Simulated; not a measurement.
Input

```yaml
crystal:
  lattice:
    - [0.0, 3.3446514707, 3.3446514707]
    - [3.3446514707, 0.0, 3.3446514707]
    - [3.3446514707, 3.3446514707, 0.0]
  atoms:
    - { symbol: Hf, position: [0.125, 0.125, 0.125] }
    - { symbol: Hf, position: [0.875, 0.875, 0.875] }
hamiltonian:
  xc: blyp
  pseudopotentials:
    kind: paw
    paw:
      Hf: "pseudopotentials/Hf.paw"
basis:
  ecutwfc: 420
  fft_grid_basis: typed
kpoints:
  mp_grid: { grid: [13, 13, 13], shift: [0, 0, 0] }
magnetization:
  spin_polarized: false
scf:
  occupations: { method: fermi_dirac, width: 0.1 }
```

Terminal output

```
Engine: dft, aarch64-unknown-linux-gnu
Pseudopotentials: kind: paw
Pseudopotential: Hf, paw, valence charge 26, recommended cutoff 420 eV (normal) 
Functional definition: BLYP
  parameter beta = 0.0042
  parameter a = 0.04918
  parameter b = 0.132
  parameter c = 0.2533
  parameter d = 0.349
  exchange = b88_x(beta = beta)
  correlation = lyp_c(a = a, b = b, c = c, d = d)
Crystal: 2 atoms, lattice volume = 74.831 Å³
Basis set: ecut = 420 eV, 1459 PW (Γ), exchange–correlation on 64×64×64 points (8 copies of the dense FFT grid, shifted against one another)
Bands: 32, of which v1, the nominal top of the filled ones, is band 26 counted from 1 (25 counted from 0)
Symmetry: 48 space group operations
Space group: Fd-3m (ITA 227), of the structure as read, at distance tolerance 4.2e-5 Å
k-points: 84 of 2197
Non-local potential: Hf, projectors of the file, l = 0: 3, l = 1: 2, l = 2: 2, l = 3: 3
PAW form: soft (Blöchl's): semilocal exchange-correlation on the pseudo side does not see the compensation charge
PAW frozen core: Hf, regenerated for the run's functional, and the local potential with it (the file was generated under x = pbe(κ = 0.804, μ = 0.2195149727645171), c = pbe(β = 0.06672455060314922))
PAW one-centre angular grid: Hf, 590 points (default); XC on 64 Gauss nodes
Initial density: superposition of atomic densities (neutral atoms: chi_scale 0, normalization atom), corrected by the library's trained network
Initial wavefunctions: pseudopotential atomic-orbital guess
Functional: x = b88, c = lyp
SCF iter   1: F=—  HF=-31485.699725 eV  |F-HF|=—  |Δ(HF+E_count)|=         —  Δρ=5.57e-3  dr2=3.41e-2  ethr=1.77e-3  ⟨swp⟩=4.0  Hψ=8629  notcnv=0
SCF iter   2: F=—  HF=-31485.694778 eV  |F-HF|=—  |Δ(HF+E_count)|=   4.95e-3  Δρ=2.52e-3  dr2=7.73e-3  ethr=6.56e-5  ⟨swp⟩=2.1  Hψ=5125  notcnv=0
SCF iter   3: F=—  HF=-31485.696127 eV  |F-HF|=—  |Δ(HF+E_count)|=   1.35e-3  Δρ=2.23e-3  dr2=2.02e-3  ethr=1.49e-5  ⟨swp⟩=2.8  Hψ=5388  notcnv=0
SCF iter   4: F=—  HF=-31485.692834 eV  |F-HF|=—  |Δ(HF+E_count)|=   3.29e-3  Δρ=5.43e-4  dr2=8.72e-5  ethr=3.88e-6  ⟨swp⟩=3.0  Hψ=5313  notcnv=0
SCF iter   5: F=—  HF=-31485.693261 eV  |F-HF|=—  |Δ(HF+E_count)|=   4.27e-4  Δρ=1.83e-4  dr2=1.07e-5  ethr=1.68e-7  ⟨swp⟩=2.0  Hψ=4993  notcnv=0
SCF iter   6: F=—  HF=-31485.693293 eV  |F-HF|=—  |Δ(HF+E_count)|=   3.18e-5  Δρ=6.79e-5  dr2=1.94e-6  ethr=2.06e-8  ⟨swp⟩=2.0  Hψ=5026  notcnv=0
SCF iter   7: F=—  HF=-31485.693293 eV  |F-HF|=—  |Δ(HF+E_count)|=   1.13e-7  Δρ=2.14e-5  dr2=1.70e-7  ethr=3.74e-9  ⟨swp⟩=2.0  Hψ=4847  notcnv=0
SCF iter   8: F=-31485.693293 eV  HF=-31485.693293 eV  |F-HF|=7.19e-9  |Δ(HF+E_count)|=   1.88e-7  Δρ=2.35e-6  dr2=1.48e-9  ethr=1.92e-10  ⟨swp⟩=3.1  Hψ=7277  notcnv=0
SCF 1 converged in 8 iterations: F = -31485.693293 eV  dr2 = 1.48e-9
SCF converged after 8 iterations
Free energy (F): -31485.693293 eV
Harris-Foulkes:  -31485.693293 eV  (|F-HF|=7.19e-9)
Internal energy: -31485.522138 eV  (E = F + TS)
E sigma→0 (E₀):  -31485.607716 eV
Entropy (-TS):   -0.171155 eV (-85.577 meV/atom)
Fermi energy:    10.698872 eV
--- Per-component energies (eV) ---
  E_band       = -406.162930
  E_kinetic    = 850.765527
  E_local      = -13911.094033  (includes V_loc(G=0)·N_el)
  E_nonlocal   = -2491.369335
  E_hartree    = 6409.790177
  E_xc         = -593.549294
  E_vxc        = -520.304606  (∫ρ·V_xc dr)
  E_paw        = -13911.451164  (= ΣΔE_a)
  E_vpaw       = 2846.257579  (= ΣTr[D̂ρ^β])
  E_aug_tail   = -0.000003  (compensation charges beyond the density's cutoff)
  E_ewald      = -7838.777278
  E_core_change = 0.163265  (= ΣΔE_core)
  E_smearing   = -0.171155  (= −TS)
  E_closure    = -0.000000  (closes the sum)
  Σ components = -31485.693293   (vs F -31485.693293, Δ=0.00e0)
```

Time and hardware: the run behind this (2 atoms in its input) took 5 s (wall time) on 2 threads (processor not recorded). The program was a development build.
